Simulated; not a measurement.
# Energy, volume and coordination in Cd3SO2

Theory: DFT PBE, scalar-relativistic, plane waves, PAW. All cells share a 420 eV cutoff and Γ-centred k meshes spaced about 0.3 Å⁻¹ or finer (0.25 for metals, 2π included). No spin polarisation.

These are static total energies at zero pressure. Rows are sorted by volume; energies count from the lowest form computed. Coordination counts O or S atoms around Cd (for each partner element, those within 1.25 times its shortest distance or 1.15 times the sum of covalent radii, where it is the nearest in units of that sum or under 1.3; a slash parts the counts of unlike sites). The table shows 5 of 6 forms computed.

```csv
row,form,source,atoms,coordination,V (Å³/atom),gap on mesh (eV),ΔE (meV/atom)
1,P-3m1,invented,6,Cd 6,15.8,0,?
2,Pm,invented,6,Cd 4/5,17.8,0,91
3,Cmc2_1,invented,12,Cd 4,19.4,0.27,0
4,Imm2,invented,6,Cd 4,19.4,0,22
5,P3m1,invented,6,Cd 4,19.6,0,66
```

The cell of row 1:

```yaml
crystal:
  lattice:
    - [3.54748, 0.00000, 0.00000]
    - [-1.77374, 3.07221, 0.00000]
    - [0.00000, 0.00000, 8.67925]
  atoms:
    - { symbol: Cd, position: [0.00000, 0.00000, 0.50000] }
    - { symbol: Cd, position: [0.33333, 0.66667, 0.19707] }
    - { symbol: Cd, position: [0.66667, 0.33333, 0.80293] }
    - { symbol: S, position: [0.00000, 0.00000, 0.00000] }
    - { symbol: O, position: [0.33333, 0.66667, 0.65094] }
    - { symbol: O, position: [0.66667, 0.33333, 0.34906] }
```

Q: Estimate the missing energy, and say where the row ranks.

A: 107 meV/atom, which puts it above row 2, the highest in the table. Counting O or S atoms around Cd, row 1 has Cd 6 and the lowest form (row 3) has Cd 4.

An observed structure of this formula, if there is one, may be missing.

Kohn–Sham gaps at this level usually fall short of measured ones. The zero gap of Imm2, P3m1, Pm, P-3m1 may come from the functional, which often closes small gaps. Cells relaxed within their symmetry can be saddle points. Some structure types and database cells were kept out of the candidates from the start, so a known form may be missing.

Cost: 12 of the runs behind this (inputs of 6 to 12 atoms; 1 unconverged or failed) lasted 11 s to 7.3 min of wall time each (median 64 s), on one thread of Intel Xeon Platinum 8375C (Ice Lake). Launch command: `dft run input.yaml --threads 1 --pin off --max-ram 2560MiB --backend cpu --events-out ev --progress --plain --runs-dir out`. The hosts were shared with other jobs. The program was a development build.
